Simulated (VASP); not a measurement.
# Re (an interface model) in VASP: notebook

One crystal, Re (an interface model), is run at these levels: PBE; tasks: relaxation of cell and atoms, single point.

Everything below comes from runs of VASP 6.6.1. Logs are shortened: lines on timing, memory, paths and dates and some standing lists are left out, and cuts for length are marked.

## Step 1: The crystal as given

The cell holds a interface, 4 atoms: a = 2.771 Å, b = 2.771 Å, c = 8.936 Å, α = 90.00°, β = 90.00°, γ = 120.00°.

The cell was built by a generator and needn't be a form met in nature.

## Step 2: Relaxation of cell and atoms, PBE

INCAR reads:

```
  PREC = Accurate
  ENCUT = 230
  EDIFF = 1E-6
  ISMEAR = 1
  SIGMA = 0.1
  LREAL = False
  LASPH = True
  NELM = 120
  ALGO = Fast
  ISIF = 3
  LWAVE = False
  LCHARG = False
  GGA = PE
  IBRION = 2
  NSW = 90
  EDIFFG = -0.01
  LATTICE_CONSTRAINTS = .FALSE. .FALSE. .TRUE.
  KPAR = 2
```

KPOINTS reads:

```
Automatic mesh
0
Gamma
  19 19 9
```

POSCAR reads:

```
Re
1.0
    2.7712940700      0.0000000000      0.0000000000
   -1.3856470400      2.4000110500      0.0000000000
    0.0000000000      0.0000000000      8.9364192900
Re
4
Direct
    0.0000000000      0.0000000000      0.0000000000
    0.3333330000      0.6666670000      0.2500000000
    0.6666670000      0.3333330000      0.5000000000
    0.3333330000      0.6666670000      0.7500000000
```

Potentials or basis: VASP PAW PBE potentials, release 64 (Re).

The run is started by

```sh
cat potpaw_PBE.64/Re/POTCAR > POTCAR
mpirun -np 2 vasp_std > vasp.out
```

OUTCAR:

```text
PREC = Accurate
   ENCUT = 230
   EDIFF = 1E-6
   ISMEAR = 1
   LREAL = False
   LASPH = True
   NELM = 120
   ISIF = 3
   GGA = PE
   IBRION = 2
   NSW = 90
   EDIFFG = -0.01

 ion  position               nearest neighbor table
   1  0.000  0.000  0.000-   2 2.75   4 2.75   2 2.75   4 2.75   2 2.75   4 2.75
   2  0.333  0.667  0.250-   3 2.75   3 2.75   1 2.75   1 2.75   1 2.75   3 2.75
   3  0.667  0.333  0.500-   2 2.75   4 2.75   2 2.75   4 2.75   2 2.75   4 2.75
   4  0.333  0.667  0.750-   3 2.75   3 2.75   1 2.75   1 2.75   1 2.75   3 2.75

  LATTYP: Found a hexagonal cell.
 ALAT       =     2.7712940700
 C/A-ratio  =     3.2246376834

  Lattice vectors:

 A1 = (   2.7712940700,   0.0000000000,   0.0000000000)
 A2 = (  -1.3856470400,   2.4000110500,   0.0000000000)
 A3 = (   0.0000000000,   0.0000000000,   8.9364192900)

Analysis of symmetry for initial positions (statically):
=====================================================================
 Subroutine PRICEL returns:
 Original cell was already a primitive cell.

 Routine SETGRP: Setting up the symmetry group for a
 hexagonal supercell.

 Subroutine GETGRP returns: Found 24 space group operations
 (whereof 12 operations were pure point group operations)
 out of a pool of 24 trial point group operations.

The static configuration has the point symmetry D_3h.
 The point group associated with its full space group is D_6h.

Analysis of symmetry for dynamics (positions and initial velocities):
=====================================================================
 Subroutine PRICEL returns:
 Original cell was already a primitive cell.

 Routine SETGRP: Setting up the symmetry group for a
 hexagonal supercell.

 Subroutine GETGRP returns: Found 24 space group operations
 (whereof 12 operations were pure point group operations)
 out of a pool of 24 trial point group operations.

The dynamic configuration has the point symmetry D_3h.
 The point group associated with its full space group is D_6h.

 Subroutine INISYM returns: Found 24 space group operations
 (whereof 12 operations are pure point group operations),
 and found     1 'primitive' translations

----------------------------------------------------------------------------------------

                                     Primitive cell

  volume of cell :      59.4373

  direct lattice vectors                    reciprocal lattice vectors
     2.771294070  0.000000000  0.000000000     0.360842254  0.208332375  0.000000000
    -1.385647040  2.400011050  0.000000000     0.000000000  0.416664748  0.000000000
     0.000000000  0.000000000  8.936419290     0.000000000  0.000000000  0.111901643

  length of vectors
     2.771294070  2.771294059  8.936419290     0.416664747  0.416664748  0.111901643

  position of ions in fractional coordinates (direct lattice)
     0.000000000  0.000000000  0.000000000
     0.333333000  0.666667000  0.250000000
     0.666667000  0.333333000  0.500000000
     0.333333000  0.666667000  0.750000000

  ion indices of the primitive-cell ions
   primitive index   ion index
                 1           1
                 2           2
                 3           3
                 4           4

----------------------------------------------------------------------------------------

 KPOINTS: Automatic mesh

Automatic generation of k-mesh.
 Grid dimensions read from file:
 generate k-points for:   19   19    9

 Generating k-lattice:

  Cartesian coordinates                     Fractional coordinates (reciprocal lattice)
     0.018991698  0.010964862  0.000000000     0.052631579  0.000000000  0.000000000
     0.000000000  0.021929724  0.000000000     0.000000000  0.052631579  0.000000000
     0.000000000  0.000000000  0.012433516     0.000000000  0.000000000  0.111111111

  Length of vectors
     0.021929724  0.021929724  0.012433516

  Shift w.r.t. Gamma in fractional coordinates (k-lattice)
     0.000000000  0.000000000  0.000000000

 Subroutine IBZKPT returns following result:
 ===========================================

 Found    200 irreducible k-points:

 Following reciprocal coordinates:
            Coordinates               Weight
  0.000000  0.000000  0.000000      1.000000
  0.052632  0.000000  0.000000      6.000000
  0.105263  0.000000  0.000000      6.000000
  0.157895  0.000000  0.000000      6.000000
  0.210526 -0.000000  0.000000      6.000000
  0.263158  0.000000  0.000000      6.000000
[... 16 lines left out ...]
  0.263158  0.105263  0.000000     12.000000
  0.315789  0.105263  0.000000     12.000000
 [... further k-points ...]
   k-points           NKPTS =    200   k-points in BZ     NKDIM =    200   number of bands    NBANDS=     18
   number of dos      NEDOS =    301   number of ions     NIONS =      4
   total plane-waves  NPLWV =   9408
   dimension x,y,z NGX =    14 NGY =   14 NGZ =   48
   dimension x,y,z NGXF=    28 NGYF=   28 NGZF=   96
   ions per type =               4
   NGX,Y,Z   is equivalent  to a cutoff of   8.40,  8.40,  8.93 a.u.
   NGXF,Y,Z  is equivalent  to a cutoff of  16.80, 16.80, 17.86 a.u.
 SYSTEM =  unknown system
   PREC   = accura    normal or accurate (medium, high low for compatibility)
   ISTART =      0    job   : 0-new  1-cont  2-samecut
   ICHARG =      2    charge: 1-file 2-atom 10-const
   ISPIN  =      1    spin polarized calculation?
   LNONCOLLINEAR =      F non collinear calculations
   LSORBIT =      F    spin-orbit coupling
   LASPH  =      T    aspherical Exc in radial PAW
   ENCUT  =  230.0 eV  16.90 Ry    4.11 a.u.   3.43  3.43 11.05*2*pi/ulx,y,z
   NELM   =    120;   NELMIN=  2; NELMDL= -5     # of ELM steps
   EDIFF  = 0.1E-05   stopping-criterion for ELM
   LREAL  =      F    real-space projection
   EDIFFG = -.1E-01   stopping-criterion for IOM
   NSW    =     90    number of steps for IOM
   IBRION =      2    ionic relax: 0-MD 1-quasi-New 2-CG
   NFREE  =      1    steps in history (QN), initial steepest desc. (CG)
   ISIF   =      3    stress and relaxation
   ISYM   =      2    0-nonsym 1-usesym 2-fastsym
   POTIM  = 0.5000    time-step for ionic-motion
   TEBEG  =    0.0;   TEEND  =   0.0 temperature during run
   PSTRESS=    0.0 pullay stress
   NELECT =      28.0000    total number of electrons
   NUPDOWN=      -1.0000    fix difference up-down
   EMIN   =  10.00;   EMAX   =-10.00  energy-range for DOS
   EFERMI =   0.00;   METHOD = LEGACY
   ISMEAR =     1;   SIGMA  =   0.10  broadening in eV -4-tet -1-fermi 0-gaus
   EFERMI_NEDOS =   21; number of points for ismear=-14 and -15
   IALGO  =     68    algorithm
   IMIX   =      4    mixing-type and parameters
     AMIX     =   0.40;   BMIX     =  1.00
     AMIX_MAG =   1.60;   BMIX_MAG =  1.00
  volume/ion in A,a.u.               =      14.86       100.28
  Fermi-wavevector in a.u.,A,eV,Ry     =   1.273819  2.407169 22.077014  1.622615
  Thomas-Fermi vector in A             =   2.406621
   LORBIT       =      0    0 simple, 1 ext, 2 COOP (PROOUT), +10 PAW based schemes
   GGA     = PE    functional components
   LHFCALC =     F    Hartree Fock is set to
   AEXX    =    0.0000 exact exchange contribution
   IVDW    =     0    specifies the selected vdW correction
   LEPSILON=     F    determine dielectric tensor
   LRPA    =     F    only Hartree local field effects (RPA)
 conjugate gradient relaxation of ions
 non-spin polarized calculation
 RMM-DIIS sequential band-by-band and
 Methfessel and Paxton  Order N= 1 SIGMA  =   0.10
  energy-cutoff  :      230.00
  volume of cell :       59.44
 maximum number of plane-waves:       489
 NGX is ok and might be reduce to    14
   NGX =  7   NGY =  7   NGZ = 23

--------------------------------------- Ionic step        1  -------------------------------------------

 number of electron      27.9999995 magnetization

 Free energy of the ion-electron system (eV)
  ---------------------------------------------------
  ext. energy  EPLUGINS =         0.00000000
  ---------------------------------------------------
  free energy    TOTEN  =       -49.55558093 eV

  energy without entropy =      -49.55497628  energy(sigma->0) =      -49.55537938

------------------------ aborting loop because EDIFF is reached ----------------------------------------

  FORCE on cell =-STRESS in cart. coord.  units (eV):
  Direction    XX          YY          ZZ          XY          YZ          ZX
  --------------------------------------------------------------------------------------
  -------------------------------------------------------------------------------------
  Total        0.0286440      0.0286440     -0.1302420     -0.0000000     -0.0000000      0.0000000
  in kB        0.7721195      0.7721195     -3.5107686     -0.0000000     -0.0000000      0.0000000
  external PRESSURE =      -0.6555099 kB  Pullay stress =       0.0000000 kB

 VOLUME and BASIS-vectors are now :
 -----------------------------------------------------------------------------
  energy-cutoff  :      230.00
  volume of cell :       59.44
      direct lattice vectors                 reciprocal lattice vectors
     2.771294070  0.000000000  0.000000000     0.360842254  0.208332375  0.000000000
    -1.385647040  2.400011050  0.000000000     0.000000000  0.416664748  0.000000000
     0.000000000  0.000000000  8.936419290     0.000000000  0.000000000  0.111901643
[... 39 lines left out ...]
 POSITION                                       TOTAL-FORCE (eV/Angst)
 -----------------------------------------------------------------------------------
      2.77129      0.00000      8.92238         0.000000      0.000000      0.000000
     -0.00000      1.60001      2.23060         0.000000      0.000000      0.000000
      1.38565      0.80000      4.46119        -0.000000     -0.000000      0.000000
     -0.00000      1.60001      6.69179        -0.000000      0.000000     -0.000000
 -----------------------------------------------------------------------------------
    total drift:                                0.000045     -0.000026      0.000000

  FREE ENERGIE OF THE ION-ELECTRON SYSTEM (eV)
  ---------------------------------------------------
  free  energy   TOTEN  =       -49.5554187621 eV

  energy  without entropy=      -49.5549138639  energy(sigma->0) =      -49.55525046

--------------------------------------- Ionic step        3  -------------------------------------------

 number of electron      27.9999995 magnetization

 Free energy of the ion-electron system (eV)
  ---------------------------------------------------
  ext. energy  EPLUGINS =         0.00000000
  ---------------------------------------------------
  free energy    TOTEN  =       -49.55559841 eV

  energy without entropy =      -49.55514443  energy(sigma->0) =      -49.55544709

 E-fermi :   7.8612     XC(G=0): -13.6818

 val. band max:        7.8584428594   @ k =   0.3158   0.2632   0.0000
 cond. band min:       7.8612076017   @ k =   0.2105   0.0526   0.2222
 fundamental gap:      0.0027647423
 Fermi energy:         7.8611895892

 k-point     1 :       0.0000    0.0000    0.0000
  band No.  band energies     occupation
      1      -2.0332      2.00000
      2       0.2676      2.00000
      3       0.3499      2.00000
      4       1.2414      2.00000
      5       5.3500      2.00000
      6       5.4463      2.00000
[... 10 lines left out ...]
     17       8.4665     -0.00000
     18       8.5973     -0.00000
[... 463 lines left out ...]
 k-point    24 :       0.3158    0.1053    0.0000
  band No.  band energies     occupation
      1       1.5592      2.00000
      2       1.8507      2.00000
      3       2.3350      2.00000
      4       2.8434      2.00000
      5       3.7274      2.00000
      6       3.7726      2.00000
[... 10 lines left out ...]
     17      10.7336      0.00000
     18      10.9794      0.00000

 [... further k-points ...]

------------------------ aborting loop because EDIFF is reached ----------------------------------------

  FORCE on cell =-STRESS in cart. coord.  units (eV):
  Direction    XX          YY          ZZ          XY          YZ          ZX
  --------------------------------------------------------------------------------------
  -------------------------------------------------------------------------------------
  Total        0.0357636      0.0357635     -0.0350184     -0.0000000     -0.0000000      0.0000000
  in kB        0.9644045      0.9644045     -0.9443102     -0.0000000     -0.0000000      0.0000000
  external PRESSURE =       0.3281663 kB  Pullay stress =       0.0000000 kB

 VOLUME and BASIS-vectors are now :
 -----------------------------------------------------------------------------
  energy-cutoff  :      230.00
  volume of cell :       59.41
      direct lattice vectors                 reciprocal lattice vectors
     2.771294070  0.000000000  0.000000000     0.360842254  0.208332375  0.000000000
    -1.385647040  2.400011050  0.000000000     0.000000000  0.416664748  0.000000000
     0.000000000  0.000000000  8.932975129     0.000000000  0.000000000  0.111944787

 POSITION                                       TOTAL-FORCE (eV/Angst)
 -----------------------------------------------------------------------------------
     -0.00000      0.00000      0.00000        -0.000000      0.000000     -0.000000
     -0.00000      1.60001      2.23324         0.000000      0.000000      0.000000
      1.38565      0.80000      4.46649         0.000000      0.000000     -0.000000
     -0.00000      1.60001      6.69973         0.000000      0.000000      0.000000
 -----------------------------------------------------------------------------------
    total drift:                                0.000045     -0.000026      0.000000

  FREE ENERGIE OF THE ION-ELECTRON SYSTEM (eV)
  ---------------------------------------------------
  free  energy   TOTEN  =       -49.5555984118 eV

  energy  without entropy=      -49.5551444330  energy(sigma->0) =      -49.55544709

 reached required accuracy - stopping structural energy minimisation
```

Run time: 2.8 min. Hardware: 2 MPI ranks of AMD EPYC 9R14 (Zen 4), shared host; peak memory 0.15 GiB.

The run converged, but some of its settings lie outside the range that counts as converged, so its numbers aren't taken as properties of the crystal.

Results:

```
Free energy                            : -49.5556 eV
Relaxed volume                         : 14.85 Å³/atom
Relaxed cell                           : a = 2.771 Å, b = 2.771 Å, c = 8.933 Å, α = 90.00°, β = 90.00°, γ = 120.00°
Space group after relaxing (to 0.05 Å) : P6_3/mmc (No. 194)
Energy gained by relaxing              : 0.0 meV/atom
Ionic steps                            : 3
```

Caveat: the cutoff is under 1.25 times the usual one of these potentials, so pressure, stress and relaxed cells hold a basis-set (Pulay) error; the bands computed are all filled at some k points, so no gap is given.

## Step 3: Single point, PBE

INCAR reads:

```
  PREC = Accurate
  ENCUT = 230
  EDIFF = 1E-6
  ISMEAR = 1
  SIGMA = 0.1
  LREAL = False
  LASPH = True
  NELM = 100
  ALGO = Fast
  ISIF = 2
  LWAVE = False
  LCHARG = False
  GGA = PE
  NBANDS = 22
  KPAR = 2
```

KPOINTS is that of step 2.

POSCAR reads:

```
Re                                      
1.0
    2.7712940700      0.0000000000      0.0000000000
   -1.3856470400      2.4000110500      0.0000000000
    0.0000000000      0.0000000000      8.9329751286
  Re            
     4
Direct
     0.0000000000000000    0.0000000000000000    0.0000000000000000
     0.3333330000000032    0.6666669999999968    0.2500000000000000
     0.6666669999999968    0.3333330000000032    0.5000000000000000
     0.3333330000000032    0.6666669999999968    0.7500000000000000
```

Potentials or basis: VASP PAW PBE potentials, release 64 (Re).

The run is started by

```sh
cat potpaw_PBE.64/Re/POTCAR > POTCAR
mpirun -np 2 vasp_std > vasp.out
```

OUTCAR:

```text
PREC = Accurate
   ENCUT = 230
   EDIFF = 1E-6
   ISMEAR = 1
   LREAL = False
   LASPH = True
   NELM = 100
   ISIF = 2
   GGA = PE

 ion  position               nearest neighbor table
   1  0.000  0.000  0.000-   2 2.75   4 2.75   2 2.75   4 2.75   2 2.75   4 2.75
   2  0.333  0.667  0.250-   3 2.75   3 2.75   1 2.75   1 2.75   1 2.75   3 2.75
   3  0.667  0.333  0.500-   2 2.75   4 2.75   2 2.75   4 2.75   2 2.75   4 2.75
   4  0.333  0.667  0.750-   3 2.75   3 2.75   1 2.75   1 2.75   1 2.75   3 2.75

  LATTYP: Found a hexagonal cell.
 ALAT       =     2.7712940700
 C/A-ratio  =     3.2233948845

  Lattice vectors:

 A1 = (   2.7712940700,   0.0000000000,   0.0000000000)
 A2 = (  -1.3856470400,   2.4000110500,   0.0000000000)
 A3 = (   0.0000000000,   0.0000000000,   8.9329751286)

Analysis of symmetry for initial positions (statically):
=====================================================================
 Subroutine PRICEL returns:
 Original cell was already a primitive cell.

 Routine SETGRP: Setting up the symmetry group for a
 hexagonal supercell.

[... 173 lines left out ...]
  energy without entropy =      -49.55508505  energy(sigma->0) =      -49.55538861

 E-fermi :   7.8613     XC(G=0): -13.6817

 val. band max:        7.8585154684   @ k =   0.3158   0.2632   0.0000
 cond. band min:       7.8612959147   @ k =   0.2105   0.0526   0.2222
 fundamental gap:      0.0027804463
 Fermi energy:         7.8612553823

 k-point     1 :       0.0000    0.0000    0.0000
  band No.  band energies     occupation
      1      -2.0332      2.00000
      2       0.2676      2.00000
      3       0.3499      2.00000
      4       1.2414      2.00000
      5       5.3501      2.00000
      6       5.4464      2.00000
[... 589 lines left out ...]
     21      11.7763      0.00000
     22      12.3358      0.00000

 [... further k-points ...]

------------------------ aborting loop because EDIFF is reached ----------------------------------------

  FORCE on cell =-STRESS in cart. coord.  units (eV):
  Direction    XX          YY          ZZ          XY          YZ          ZX
  --------------------------------------------------------------------------------------
  -------------------------------------------------------------------------------------
  Total        0.0341756      0.0341756     -0.0335828     -0.0000000      0.0000000      0.0000000
  in kB        0.9215844      0.9215844     -0.9055981     -0.0000000      0.0000000      0.0000000
  external PRESSURE =       0.3125235 kB  Pullay stress =       0.0000000 kB

 VOLUME and BASIS-vectors are now :
 -----------------------------------------------------------------------------
  energy-cutoff  :      230.00
  volume of cell :       59.41
      direct lattice vectors                 reciprocal lattice vectors
     2.771294070  0.000000000  0.000000000     0.360842254  0.208332375  0.000000000
    -1.385647040  2.400011050  0.000000000     0.000000000  0.416664748  0.000000000
     0.000000000  0.000000000  8.932975129     0.000000000  0.000000000  0.111944787

 POSITION                                       TOTAL-FORCE (eV/Angst)
 -----------------------------------------------------------------------------------
      0.00000      0.00000      0.00000        -0.000000      0.000000      0.000000
     -0.00000      1.60001      2.23324         0.000000      0.000000      0.000000
      1.38565      0.80000      4.46649         0.000000     -0.000000      0.000000
     -0.00000      1.60001      6.69973        -0.000000      0.000000     -0.000000
 -----------------------------------------------------------------------------------
    total drift:                                0.000045     -0.000026      0.000000

  FREE ENERGIE OF THE ION-ELECTRON SYSTEM (eV)
  ---------------------------------------------------
  free  energy   TOTEN  =       -49.5555403888 eV

  energy  without entropy=      -49.5550850465  energy(sigma->0) =      -49.55538861
```

It took 46 s on 2 MPI ranks of AMD EPYC 9R14 (Zen 4), shared host; peak memory 0.14 GiB.

What came out:

| Item | Value |
| --- | --- |
| Free energy | -49.5555 eV |
| Band gap on the k mesh | none (metal or under the smearing width) |

Levels at points of the mesh, in eV from the Fermi level:
```tsv
k point	band 10	band 11	band 12	band 13	band 14	band 15	band 16	band 17	band 18	band 19
(0.00, 0.00, 0.00)	-1.91	-1.60	-1.22	-1.22	-1.12	-1.12	0.52	0.60	0.60	1.46
```

Caveat: the cutoff is under 1.25 times the usual one of these potentials, so pressure, stress and relaxed cells hold a basis-set (Pulay) error.
